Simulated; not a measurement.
Rocksalt BaO, relaxed with r2SCAN in a PAW code. Space group Fm-3m (No. 225), cubic; a = 5.544 Å in the conventional setting, 21.30 Å³ an atom. Ba is surrounded by 6 O at 2.77 Å; O is surrounded by 6 Ba at 2.77 Å.

The axes x, y and z are those of this cell:
```yaml
crystal:
  lattice:
    - [0.00000, 2.77194, 2.77194]
    - [2.77194, 0.00000, 2.77194]
    - [2.77194, 2.77194, 0.00000]
  atoms:
    - { symbol: Ba, position: [0.00000, 0.00000, 0.00000] }
    - { symbol: O, position: [0.50000, 0.50000, 0.50000] }
```

Unstrained: PBE gives a direct gap of 2.050 eV at X. With r2SCAN the gap is 2.376 eV and direct, at X. HSE06 gives a direct gap of 3.322 eV at X. Meshes: PBE 8×8×8, r2SCAN 8×8×8, HSE06 6×6×6. Strains are changes of length per length, and xy shears are angles. After each strain the atoms were relaxed again with r2SCAN within the symmetry that the strain leaves, so tilts or polar shifts that break it weren't tested; points keep the names that they have in the unstrained zone. The values are computed, spin-unpolarised, and not measurements.

Q: Estimate what uniaxial -0.5 % along z, other directions held does to the gap.

A: PBE: the gap goes from 2.050 to 2.003 eV (-0.047 eV). r2SCAN: the gap goes from 2.376 to 2.328 eV (-0.048 eV). HSE06: the gap goes from 3.322 to 3.275 eV (-0.047 eV). The r2SCAN energy rises by 0.2 meV an atom.

Q: Apply epitaxial +3.17 % in the plane normal to [111], free normal strain -2.82 %. How far does the gap move, against the unstrained cell?

A: PBE: the gap goes from 2.050 to 2.155 eV (+0.105 eV). r2SCAN: the gap goes from 2.376 to 2.484 eV (+0.108 eV). HSE06: the gap goes from 3.322 to 3.426 eV (+0.104 eV). The r2SCAN energy rises by 16.4 meV an atom.

Q: One strain changed the r2SCAN stress by xx -0.01, yy -0.01, zz -0.07, xy +1.30 GPa (compression positive) and the gap by -0.003 eV (PBE), -0.003 eV (r2SCAN), -0.004 eV (HSE06). Which kind of strain was it, and roughly how large?

A: Xy shear, engineering strain (angle) -3.75 %. The pattern of the stress gives the kind; the size needs the stiffness, so it is an estimate.

Spin-orbit coupling is left out.

The meshes of the hybrids are coarse, so their gaps aren't converged to the digits shown.

Wall times with 2 atoms in the input: PBE single point (4 runs), 0.7 to 0.99 s each; r2SCAN single point (4 runs), 1.5 to 2.1 s each; HSE06 single point (4 runs), 25 to 55 s each. They ran on 2 to 4 threads (processor not recorded). Launch command of the longest: `dft run input.yaml --threads 2 --pin off --max-ram 2211MiB --backend cpu --events-out ev --progress --plain --runs-dir out`. This isn't a like-for-like benchmark. The program was a development build.
